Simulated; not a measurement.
**CdTe (F-43m) at 4 levels of theory**

One geometry, relaxed with PBE; plane waves with PAW potentials, scalar-relativistic unless the row names spin-orbit coupling. No spin polarisation but for the spin–orbit row. Gaps are the least over mesh and band path; pressure is positive in compression, and isn't given for hybrids.

```xyz
2
Lattice="-2.3395 2.3395 3.3121 2.3395 -2.3395 3.3121 2.3395 2.3395 -3.3121" Properties=species:S:1:pos:R:3 pbc="T T T"
Cd    0.0000    0.0000    3.3121
Te    2.3395    0.0000    1.6561
```

| level | cutoff (eV) | k mesh | gap (eV) | pressure (GPa) |
| --- | --- | --- | --- | --- |
| PBE | 420 | 10×10×10 | 0.58 | 0.0 |

Task: What comes out on the same cell with r2SCAN, HSE06, PBE with spin-orbit coupling?

Result:
| level | cutoff (eV) | k mesh | gap (eV) | pressure (GPa) |
| --- | --- | --- | --- | --- |
| r2SCAN | 500 | 10×10×10 | 1.07 | -1.1 |
| HSE06 | 420 | 6×6×6 | 1.42 | - |
| PBE with spin-orbit coupling | 420 | 10×10×10 | 0.32 | 0.0 |

Spin-orbit coupling matters for the bands of heavy elements and enters only rows that name it.

The cell was reached from a generator's guess, though it ends in a space group that the part of the Crystallography Open Database at hand lists for this formula.

Wall times with 2 atoms in the input, where recorded: PBE cell relaxation (2 runs), 27 to 68 s each; PBE single point, 79 s; r2SCAN single point, 2.2 min; PBE single point with spin-orbit coupling, 2.3 min; HSE06 single point, 15 min. They ran on one thread of Arm Neoverse V1. The times give a sense of scale, and aren't a controlled comparison. The hosts were shared with other jobs. The program was a development build.
